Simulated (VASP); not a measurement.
# Ta13N16 (a cell with a defect) in VASP: relaxation of cell and atoms with PBE

Aim: the relaxation of cell and atoms of Ta13N16 (a cell with a defect) with PBE.

Everything below comes from runs of VASP 6.6.1. Logs are shortened: lines on timing, memory, paths and dates and some standing lists are left out, and cuts for length are marked.

### 1 The structure

The cell holds a defect, 29 atoms: a = 7.621 Å, b = 7.621 Å, c = 7.621 Å, α = 109.47°, β = 109.47°, γ = 109.47°.

The cell was built by a generator and needn't be a form met in nature.

### 2 Relaxation of cell and atoms, PBE

INCAR

```
  PREC = Accurate
  ENCUT = 600
  EDIFF = 1E-6
  ISMEAR = 1
  SIGMA = 0.2
  LREAL = False
  LASPH = True
  NELM = 80
  ALGO = Fast
  ISIF = 3
  LWAVE = False
  LCHARG = False
  GGA = PE
  IBRION = 2
  NSW = 40
  EDIFFG = -0.01
  KPAR = 8
```

KPOINTS

```
Automatic mesh
0
Gamma
  5 5 5
```

POSCAR

```
Ta13N16
1.0
   -4.4000000000      4.4000000000      4.4000000000
    4.4000000000     -4.4000000000      4.4000000000
    4.4000000000      4.4000000000     -4.4000000000
Ta N
13 16
Direct
    0.0000000000      0.2500000000      0.7500000000
    0.0000000000      0.5000000000      0.5000000000
    0.0000000000      0.7500000000      0.2500000000
    0.0000000000      0.0000000000      0.0000000000
    0.2500000000      0.5000000000      0.2500000000
    0.5000000000      0.7500000000      0.7500000000
    0.5000000000      0.0000000000      0.5000000000
    0.5000000000      0.2500000000      0.2500000000
    0.7500000000      0.5000000000      0.7500000000
    0.5000000000      0.5000000000      0.0000000000
    0.7500000000      0.7500000000      0.5000000000
    0.7500000000      0.0000000000      0.2500000000
    0.7500000000      0.2500000000      0.0000000000
    0.5000000000      0.7500000000      0.2500000000
    0.5000000000      0.0000000000      0.0000000000
    0.5000000000      0.2500000000      0.7500000000
    0.7500000000      0.5000000000      0.2500000000
    0.5000000000      0.5000000000      0.5000000000
    0.7500000000      0.7500000000      0.0000000000
    0.7500000000      0.0000000000      0.7500000000
    0.0000000000      0.2500000000      0.2500000000
    0.7500000000      0.2500000000      0.5000000000
    0.0000000000      0.5000000000      0.0000000000
    0.0000000000      0.7500000000      0.7500000000
    0.2500000000      0.0000000000      0.2500000000
    0.0000000000      0.0000000000      0.5000000000
    0.2500000000      0.2500000000      0.0000000000
    0.2500000000      0.5000000000      0.7500000000
    0.2500000000      0.7500000000      0.5000000000
```

Potentials or basis: VASP PAW PBE potentials, release 64 (Ta_pv, N).

The run is started by

```bash
$ cat potpaw_PBE.64/Ta_pv/POTCAR potpaw_PBE.64/N/POTCAR > POTCAR
$ mpirun -np 8 vasp_std > vasp.out
```

OUTCAR:

```text
PREC = Accurate
   ENCUT = 600
   EDIFF = 1E-6
   ISMEAR = 1
   LREAL = False
   LASPH = True
   NELM = 80
   ISIF = 3
   GGA = PE
   IBRION = 2
   NSW = 40
   EDIFFG = -0.01

 ion  position               nearest neighbor table
   1  0.000  0.250  0.750-  20 2.20  22 2.20  23 2.20  26 2.20  27 2.20  28 2.20   2 3.11   4 3.11
                             5 3.11   9 3.11  10 3.11  13 3.11  12 3.11  11 3.11   7 3.11
   2  0.000  0.500  0.500-  17 2.20  21 2.20  22 2.20  24 2.20  28 2.20  29 2.20   1 3.11   3 3.11
                             5 3.11   6 3.11   9 3.11  11 3.11  13 3.11  12 3.11   8 3.11
   3  0.000  0.750  0.250-  17 2.20  19 2.20  23 2.20  25 2.20  26 2.20  29 2.20   2 3.11   4 3.11
                             5 3.11   7 3.11  11 3.11  12 3.11   9 3.11  13 3.11  10 3.11
   4  0.000  0.000  0.000-  19 2.20  20 2.20  21 2.20  24 2.20  25 2.20  27 2.20   1 3.11   3 3.11
                             5 3.11   8 3.11  12 3.11  13 3.11  11 3.11   9 3.11   6 3.11
   5  0.250  0.500  0.250-  14 2.20  18 2.20  21 2.20  23 2.20  27 2.20  29 2.20  11 3.11   2 3.11
                             3 3.11   6 3.11   7 3.11   8 3.11  10 3.11   1 3.11   4 3.11  13 3.11
   6  0.500  0.750  0.750-  15 2.20  18 2.20  19 2.20  20 2.20  28 2.20  29 2.20  13 3.11   4 3.11
                             7 3.11   9 3.11  10 3.11  11 3.11  12 3.11   5 3.11   2 3.11
   7  0.500  0.000  0.500-  14 2.20  16 2.20  20 2.20  22 2.20  25 2.20  29 2.20  13 3.11   1 3.11
                             6 3.11   8 3.11   9 3.11  11 3.11  12 3.11   5 3.11   3 3.11
   8  0.500  0.250  0.250-  15 2.20  17 2.20  18 2.20  22 2.20  25 2.20  27 2.20  12 3.11  13 3.11
                             2 3.11   5 3.11   7 3.11   9 3.11  10 3.11  11 3.11   4 3.11
   9  0.750  0.500  0.750-  16 2.20  18 2.20  19 2.20  22 2.20  23 2.20  24 2.20  11 3.11  13 3.11
[... 11 lines left out ...]
  16  0.500  0.250  0.750-   7 2.20   9 2.20  10 2.20  13 2.20
  17  0.750  0.500  0.250-   2 2.20   3 2.20   8 2.20  10 2.20  11 2.20  13 2.20
  18  0.500  0.500  0.500-   5 2.20   6 2.20   8 2.20   9 2.20  11 2.20
  19  0.750  0.750  0.000-   3 2.20   4 2.20   6 2.20   9 2.20  10 2.20  12 2.20
  20  0.750  0.000  0.750-   1 2.20   4 2.20   6 2.20   7 2.20  11 2.20  13 2.20
  21  0.000  0.250  0.250-   2 2.20   4 2.20   5 2.20  12 2.20  13 2.20
  22  0.750  0.250  0.500-   1 2.20   2 2.20   7 2.20   8 2.20   9 2.20  12 2.20
  23  0.000  0.500  0.000-   1 2.20   3 2.20   5 2.20   9 2.20  13 2.20
  24  0.000  0.750  0.750-   2 2.20   4 2.20   9 2.20  11 2.20
  25  0.250  0.000  0.250-   3 2.20   4 2.20   7 2.20   8 2.20
  26  0.000  0.000  0.500-   1 2.20   3 2.20  11 2.20  12 2.20
  27  0.250  0.250  0.000-   1 2.20   4 2.20   5 2.20   8 2.20  10 2.20
  28  0.250  0.500  0.750-   1 2.20   2 2.20   6 2.20  10 2.20
  29  0.250  0.750  0.500-   2 2.20   3 2.20   5 2.20   6 2.20   7 2.20

  LATTYP: Found a body centered cubic cell.
 ALAT       =     8.8000000000

  Lattice vectors:

 A1 = (  -4.4000000000,   4.4000000000,   4.4000000000)
 A2 = (   4.4000000000,  -4.4000000000,   4.4000000000)
 A3 = (   4.4000000000,   4.4000000000,  -4.4000000000)

Analysis of symmetry for initial positions (statically):
=====================================================================
 Subroutine PRICEL returns:
 Original cell was already a primitive cell.

 Routine SETGRP: Setting up the symmetry group for a
 body centered cubic supercell.

 Subroutine GETGRP returns: Found  8 space group operations
 (whereof  1 operations were pure point group operations)
 out of a pool of 48 trial point group operations.

The static configuration has the point symmetry C_1 .
 The point group associated with its full space group is D_2h.

Analysis of symmetry for dynamics (positions and initial velocities):
=====================================================================
 Subroutine PRICEL returns:
 Original cell was already a primitive cell.

 Routine SETGRP: Setting up the symmetry group for a
 body centered cubic supercell.

 Subroutine GETGRP returns: Found  8 space group operations
 (whereof  1 operations were pure point group operations)
 out of a pool of 48 trial point group operations.

The dynamic configuration has the point symmetry C_1 .
 The point group associated with its full space group is D_2h.

 Subroutine INISYM returns: Found  8 space group operations
 (whereof  1 operations are pure point group operations),
 and found     1 'primitive' translations

----------------------------------------------------------------------------------------

                                     Primitive cell

  volume of cell :     340.7360

  direct lattice vectors                    reciprocal lattice vectors
    -4.400000000  4.400000000  4.400000000     0.000000000  0.113636364  0.113636364
     4.400000000 -4.400000000  4.400000000     0.113636364  0.000000000  0.113636364
[... 123 lines left out ...]
   total plane-waves  NPLWV = 262144
   dimension x,y,z NGX =    64 NGY =   64 NGZ =   64
   dimension x,y,z NGXF=   128 NGYF=  128 NGZF=  128
   ions per type =              13  16
   NGX,Y,Z   is equivalent  to a cutoff of  13.96, 13.96, 13.96 a.u.
   NGXF,Y,Z  is equivalent  to a cutoff of  27.92, 27.92, 27.92 a.u.
 SYSTEM =  unknown system
   PREC   = accura    normal or accurate (medium, high low for compatibility)
   ISTART =      0    job   : 0-new  1-cont  2-samecut
   ICHARG =      2    charge: 1-file 2-atom 10-const
   ISPIN  =      1    spin polarized calculation?
   LNONCOLLINEAR =      F non collinear calculations
   LSORBIT =      F    spin-orbit coupling
   LASPH  =      T    aspherical Exc in radial PAW
   ENCUT  =  600.0 eV  44.10 Ry    6.64 a.u.  15.22 15.22 15.22*2*pi/ulx,y,z
   NELM   =     80;   NELMIN=  2; NELMDL= -5     # of ELM steps
   EDIFF  = 0.1E-05   stopping-criterion for ELM
   LREAL  =      F    real-space projection
   EDIFFG = -.1E-01   stopping-criterion for IOM
   NSW    =     40    number of steps for IOM
   IBRION =      2    ionic relax: 0-MD 1-quasi-New 2-CG
   NFREE  =      1    steps in history (QN), initial steepest desc. (CG)
   ISIF   =      3    stress and relaxation
   ISYM   =      2    0-nonsym 1-usesym 2-fastsym
   POTIM  = 0.5000    time-step for ionic-motion
   TEBEG  =    0.0;   TEEND  =   0.0 temperature during run
   PSTRESS=    0.0 pullay stress
   NELECT =     223.0000    total number of electrons
   NUPDOWN=      -1.0000    fix difference up-down
   EMIN   =  10.00;   EMAX   =-10.00  energy-range for DOS
   EFERMI =   0.00;   METHOD = LEGACY
   ISMEAR =     1;   SIGMA  =   0.20  broadening in eV -4-tet -1-fermi 0-gaus
   EFERMI_NEDOS =   21; number of points for ismear=-14 and -15
   IALGO  =     68    algorithm
   IMIX   =      4    mixing-type and parameters
     AMIX     =   0.40;   BMIX     =  1.00
     AMIX_MAG =   1.60;   BMIX_MAG =  1.00
  volume/ion in A,a.u.               =      11.75        79.29
  Fermi-wavevector in a.u.,A,eV,Ry     =   1.421359  2.685979 27.487324  2.020261
  Thomas-Fermi vector in A             =   2.542177
   LORBIT       =      0    0 simple, 1 ext, 2 COOP (PROOUT), +10 PAW based schemes
   GGA     = PE    functional components
   LHFCALC =     F    Hartree Fock is set to
   AEXX    =    0.0000 exact exchange contribution
   IVDW    =     0    specifies the selected vdW correction
   LEPSILON=     F    determine dielectric tensor
   LRPA    =     F    only Hartree local field effects (RPA)
 conjugate gradient relaxation of ions
 non-spin polarized calculation
 RMM-DIIS sequential band-by-band and
 Methfessel and Paxton  Order N= 1 SIGMA  =   0.20
  energy-cutoff  :      600.00
  volume of cell :      340.74
 maximum number of plane-waves:     11393
 NGX is ok and might be reduce to    64
   NGX = 31   NGY = 31   NGZ = 31

--------------------------------------- Ionic step        1  -------------------------------------------

 number of electron     223.0000017 magnetization

 Free energy of the ion-electron system (eV)
  ---------------------------------------------------
  ext. energy  EPLUGINS =         0.00000000
  ---------------------------------------------------
  free energy    TOTEN  =      -313.68972623 eV

  energy without entropy =     -313.68149207  energy(sigma->0) =     -313.68698151

------------------------ aborting loop because EDIFF is reached ----------------------------------------

  FORCE on cell =-STRESS in cart. coord.  units (eV):
  Direction    XX          YY          ZZ          XY          YZ          ZX
  --------------------------------------------------------------------------------------
  -------------------------------------------------------------------------------------
  Total      -31.2529858    -18.4309206    -18.4309206      0.0000000     -3.1189150      0.0000000
  in kB     -146.9549017    -86.6641716    -86.6641716      0.0000000    -14.6654739      0.0000000
  external PRESSURE =    -106.7610816 kB  Pullay stress =       0.0000000 kB
[... 170 lines left out ...]
  FREE ENERGIE OF THE ION-ELECTRON SYSTEM (eV)
  ---------------------------------------------------
  free  energy   TOTEN  =      -314.9262639579 eV

  energy  without entropy=     -314.9224684742  energy(sigma->0) =     -314.92499880

[... ionic steps 4 to 18 ...]

--------------------------------------- Ionic step       19  -------------------------------------------

 number of electron     222.9999990 magnetization

------------------------ aborting loop because EDIFF is reached ----------------------------------------
[... 121 lines left out ...]
--------------------------------------- Ionic step       21  -------------------------------------------

 number of electron     222.9999990 magnetization

 Free energy of the ion-electron system (eV)
  ---------------------------------------------------
  ext. energy  EPLUGINS =         0.00000000
  ---------------------------------------------------
  free energy    TOTEN  =      -315.70312197 eV

  energy without entropy =     -315.69617914  energy(sigma->0) =     -315.70080770

 E-fermi :   7.5363     XC(G=0): -12.6078

 val. band max:        7.5270139070   @ k =   0.2000   0.2000   0.2000
 cond. band min:       7.5412707398   @ k =   0.2000   0.0000  -0.4000
 fundamental gap:      0.0142568328
 Fermi energy:         7.5362845055

 k-point     1 :       0.0000    0.0000    0.0000
  band No.  band energies     occupation
      1     -28.7146      2.00000
      2     -28.6820      2.00000
      3     -28.6645      2.00000
      4     -28.6285      2.00000
      5     -28.6115      2.00000
      6     -28.6029      2.00000
[... 3013 lines left out ...]
    122       9.3215     -0.00000
    123       9.3821     -0.00000

 [... further k-points ...]

 [bands above 123 left out]

------------------------ aborting loop because EDIFF is reached ----------------------------------------

  FORCE on cell =-STRESS in cart. coord.  units (eV):
  Direction    XX          YY          ZZ          XY          YZ          ZX
  --------------------------------------------------------------------------------------
  -------------------------------------------------------------------------------------
  Total        0.1321926      0.1320428      0.1320428      0.0000000      0.0076565      0.0000000
  in kB        0.6443921      0.6436620      0.6436620      0.0000000      0.0373226      0.0000000
  external PRESSURE =       0.6439054 kB  Pullay stress =       0.0000000 kB
[... 44 lines left out ...]
  FREE ENERGIE OF THE ION-ELECTRON SYSTEM (eV)
  ---------------------------------------------------
  free  energy   TOTEN  =      -315.7031219750 eV

  energy  without entropy=     -315.6961791363  energy(sigma->0) =     -315.70080770

 reached required accuracy - stopping structural energy minimisation
```

Run time: 2.1 h. Hardware: 8 MPI ranks of Intel Xeon Platinum 8259CL at 2.50GHz (Skylake/Cascade Lake), shared host; peak memory 1.3 GiB.

Results:

```yaml
Free_energy: -315.7031 eV
Relaxed_volume: 11.33 Å³/atom
Relaxed_cell: a = 7.547 Å, b = 7.515 Å, c = 7.515 Å, α = 110.25°, β = 109.00°, γ = 109.00°
Space_group_after_relaxing_to_0.05_Å: Fmmm (No. 69)
Energy_gained_by_relaxing: 69.4 meV/atom
Ionic_steps: 21
Pressure_after_relaxing: 0.1 GPa
Largest_force_after_relaxing: 0.010 eV/Å
Band_gap_on_the_k_mesh: none (metal or under the smearing width)
```

Forces on the atoms (eV/Å):
```
Ta   0.004 -0.002 -0.003
Ta  -0.004 -0.003 -0.002
Ta  -0.004 -0.002 -0.003
Ta   0.004 -0.003 -0.002
Ta   0.000  0.000  0.000
Ta  -0.004  0.002  0.003
Ta  -0.004  0.003  0.002
Ta   0.004  0.002  0.003
Ta   0.000  0.000  0.000
Ta   0.004  0.003  0.002
Ta   0.000  0.007  0.007
Ta   0.000  0.000  0.000
Ta   0.000 -0.007 -0.007
N    0.000  0.005 -0.001
N    0.000  0.000 -0.008
N    0.000 -0.008  0.000
N    0.000  0.000  0.000
N    0.000 -0.001  0.005
N    0.000  0.000  0.000
N    0.000  0.000  0.000
N    0.000 -0.005  0.001
N    0.000  0.000  0.000
N    0.000  0.001 -0.005
N    0.000  0.008  0.000
N    0.000  0.000  0.000
N    0.000  0.000  0.008
N   -0.005  0.000  0.000
N    0.000  0.000  0.000
N    0.005  0.000  0.000
```

Step by step:
| step | energy change (eV) | largest force (eV/Å) | pressure (GPa) | volume (Å³) |
| --- | --- | --- | --- | --- |
| 1 | 0.0000 | 2.0775 | -10.68 | 340.74 |
| 2 | 0.6449 | 1.9386 | 31.15 | 303.51 |
| 3 | -1.2365 | 1.5568 | 5.53 | 322.98 |
| 4 | -1.8260 | 0.8680 | 0.65 | 329.34 |
| 5 | -1.8632 | 0.6850 | 1.35 | 328.08 |
| 6 | -1.9251 | 0.2271 | -2.94 | 332.13 |
| 7 | -1.9283 | 0.3056 | -2.18 | 331.38 |
| 8 | -1.9845 | 0.2114 | -0.34 | 329.16 |
| 9 | -1.9890 | 0.2227 | 0.36 | 328.35 |
| 10 | -2.0021 | 0.1195 | 0.14 | 328.62 |
| 11 | -2.0047 | 0.0602 | 0.02 | 328.78 |
| 12 | -2.0085 | 0.0894 | -0.10 | 328.91 |
| 13 | -2.0085 | 0.0930 | -0.12 | 328.93 |
| 14 | -2.0109 | 0.0697 | 0.09 | 328.70 |
| 15 | -2.0121 | 0.0585 | 0.32 | 328.45 |
| 16 | -2.0124 | 0.0277 | -0.45 | 329.22 |
| 17 | -2.0129 | 0.0352 | -0.12 | 328.88 |
| 18 | -2.0133 | 0.0277 | -0.05 | 328.79 |
| 19 | -2.0133 | 0.0346 | -0.02 | 328.76 |
| 20 | -2.0134 | 0.0128 | 0.05 | 328.69 |
| 21 | -2.0134 | 0.0099 | 0.06 | 328.68 |

Final structure:
```
Ta N
1.0
    -4.29672    4.38682    4.38682
     4.29672   -4.35934    4.35934
     4.29672    4.35934   -4.35934
Ta N
13 16
Direct
  0.01722 0.25003 0.74567
  0.01722 0.51719 0.52155
  0.01722 0.77155 0.26719
  0.01722 0.99567 0.00003
  0.25000 0.50000 0.25000
  0.48278 0.74997 0.75433
  0.48278 0.00433 0.49997
  0.48278 0.22845 0.23281
  0.75000 0.50000 0.75000
  0.48278 0.48281 0.97845
  0.75506 0.75253 0.50253
  0.75000 0.00000 0.25000
  0.74494 0.24747 0.99747
  0.50009 0.74903 0.25107
  0.50012 0.99803 0.00209
  0.50012 0.25209 0.74803
  0.75000 0.50000 0.25000
  0.50009 0.50107 0.49903
  0.75000 0.75000 0.00000
  0.75000 0.00000 0.75000
  0.99991 0.25097 0.24893
  0.75000 0.25000 0.50000
  0.99991 0.49893 0.00097
  0.99988 0.74791 0.75197
  0.25000 0.00000 0.25000
  0.99988 0.00197 0.49791
  0.25000 0.24062 0.99062
  0.25000 0.50000 0.75000
  0.25000 0.75938 0.50938
```

The run has no spin-orbit coupling, so splittings on Ta are missing.
